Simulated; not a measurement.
Theory: DFT PBE, scalar-relativistic, plane waves, PAW. All cells share a 420 eV cutoff and Γ-centred k meshes spaced about 0.3 Å⁻¹ or finer (0.25 for metals, 2π included). No spin polarisation.

Relaxed forms of ZnCd2SeS2:

Cell 1.

```
Zn Cd Se S
1.0
    -2.06885    6.17949    2.94412
     2.06885   -6.17949    2.94412
     2.06885    6.17949   -2.94412
Zn Cd Se S
1 2 1 2
Direct
  0.98431 0.98431 0.00000
  0.33929 0.00751 0.33177
  0.67574 0.00751 0.66823
  0.22248 0.72248 0.50000
  0.60477 0.76409 0.84068
  0.92341 0.76409 0.15932
```

Cell 2.

```
Zn Cd Se S
1.0
     4.12720    0.00000    0.00000
    -2.06360    3.57426    0.00000
     0.00000    0.00000   10.23494
Zn Cd Se S
1 2 1 2
Direct
  0.00000 0.00000 0.00094
  0.33333 0.66667 0.31853
  0.66667 0.33333 0.68611
  0.33333 0.66667 0.57851
  0.66667 0.33333 0.93554
  0.00000 0.00000 0.23037
```

Question: How do gap and energy differ between these forms?

Answer: Gaps on the mesh: 1.03 eV for cell 1, 0.66 eV for cell 2. Lowest in energy is cell 1; cell 2 lies 29 meV/atom higher. The lowest form also has the widest gap. Counting S or Se atoms around Cd and Zn (for each partner element, those within 1.25 times its shortest distance or 1.15 times the sum of covalent radii, where it is the nearest in units of that sum or under 1.3): cell 1 (Imm2, 25.1 Å³/atom) has Zn 4, Cd 4; cell 2 (P3m1, 25.2 Å³/atom) has Zn 4, Cd 4.

Gaps are read on each cell's k mesh and can be smaller between its points; Kohn–Sham gaps at this level usually fall short of measured ones. With atoms moved at random, cell 1 came back. Cell 2 had no clear such test and can be a saddle point. Some types were kept out of the candidates beforehand, so the set may lack a known form.

Of two of the runs behind this (PBE cell relaxation; inputs of 6 atoms), the shorter took 89 s of wall time and the longer 2.8 min, on one thread of Intel Xeon Platinum 8488C (Sapphire Rapids). Launch command: `dft run input.yaml --threads 1 --pin off --max-ram 2560MiB --backend cpu --events-out ev --progress --plain --runs-dir out`. The hosts were shared, so the times are rough. The program was a development build.
